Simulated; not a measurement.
## Ga2AsP (ordering on zincblende) under strain

Ga2AsP, ordered on the zincblende lattice (P-4m2) with 4 atoms a cell, relaxed with r2SCAN. Space group P-4m2 (No. 115), tetragonal; conventional cell a = 3.931 Å, c = 5.553 Å, 21.46 Å³ an atom. Around P lie 4 Ga at 2.38 Å; around Ga lie 2 P at 2.38 Å and 2 As at 2.43 Å; around As lie 4 Ga at 2.43 Å.

The axes x, y and z are those of this cell:
```xyz
4
Lattice="3.9313 0.0000 0.0000 0.0000 3.9313 0.0000 0.0000 0.0000 5.5532" Properties=species:S:1:pos:R:3 pbc="T T T"
P     0.0000    0.0000    0.0000
Ga    0.0000    1.9657    4.2122
As    1.9657    1.9657    2.7766
Ga    1.9657    0.0000    1.3410
```

Unstrained: PBE gives a direct gap of 1.082 eV at Γ. r2SCAN gives an indirect gap of 1.556 eV, from Γ to M; the least direct gap is 1.569 eV at Γ. Least and direct gap differ so little that the kind isn't settled. A second conduction valley, at Γ, lies only 13 meV higher, so their order isn't settled. With HSE06 the valence top lies at Γ and the conduction bottom at M, 1.908 eV higher; the smallest vertical gap, at Γ, is 1.975 eV. Meshes: PBE 6×6×6, r2SCAN 6×6×6, HSE06 4×4×4. Strains are changes of length per length. After each strain the atoms were relaxed again with r2SCAN within the symmetry that the strain leaves, so tilts or polar shifts that break it weren't tested; points keep the names that they have in the unstrained zone. No spin polarisation and no zero-point or thermal motion; the cell was built from a prototype and may be hypothetical.

Changes of the least gap in eV (an overlap counts as a negative gap):
```csv
strain,volume change (%),space group,PBE,r2SCAN,HSE06,"energy rise, r2SCAN (meV/atom)"
uniaxial -0.71 % along x,-0.7,Pmm2,+0.015,-0.061,-0.061,0.5
"biaxial -1.44 % in x and y, z held",-2.9,P-4m2,+0.083,-0.132,-0.131,5.3
```

Uniaxial -0.71 % along x, other directions held. HSE06: the gap goes from 1.908 to 1.847 eV (-0.061 eV); with r2SCAN the top three valence levels at Γ, grouped 2+1 from the top over 27 meV, become 1+1+1 over 79 meV. Stress change with r2SCAN, compression positive: xx +1.15, yy +0.19, zz +0.40 GPa.

Biaxial -1.44 % in x and y, z held. PBE: the gap goes from 1.082 to 1.165 eV (+0.083 eV); it turns from direct (Γ) to indirect (Γ → M). HSE06: the gap goes from 1.908 to 1.777 eV (-0.131 eV); with r2SCAN the top three valence levels at Γ, grouped 2+1 from the top over 27 meV, become 2+1 over 119 meV. Stress change with r2SCAN, compression positive: xx +2.84, yy +2.84, zz +1.72 GPa.

The runs are scalar-relativistic, without spin-orbit coupling.

The meshes of the hybrids are coarse, so their gaps aren't converged to the digits shown.

The splittings at Γ are without spin-orbit coupling, which regroups them where it is of like size or larger.

Wall-clock times with 4 atoms in the input: PBE single point (2 runs), 3.2 to 5.3 s each on 4 threads; r2SCAN single point (3 runs), 7.6 to 27 s each on 2 to 4 threads; PBE band structure, 21 s on 2 threads; PBE relaxation, 44 s on 2 threads; HSE06 single point (3 runs), 45 s to 2.6 min each on 2 to 4 threads; r2SCAN relaxation, 84 s on 2 threads. They ran on Arm Neoverse N1 (where recorded). Launch command of the longest: `dft run input.yaml --threads 2 --pin off --max-ram 2211MiB --backend cpu --events-out ev --progress --plain --runs-dir out`. The times give a sense of scale, and aren't a controlled comparison. Some hosts were shared, so the times are rough. The program was a development build.
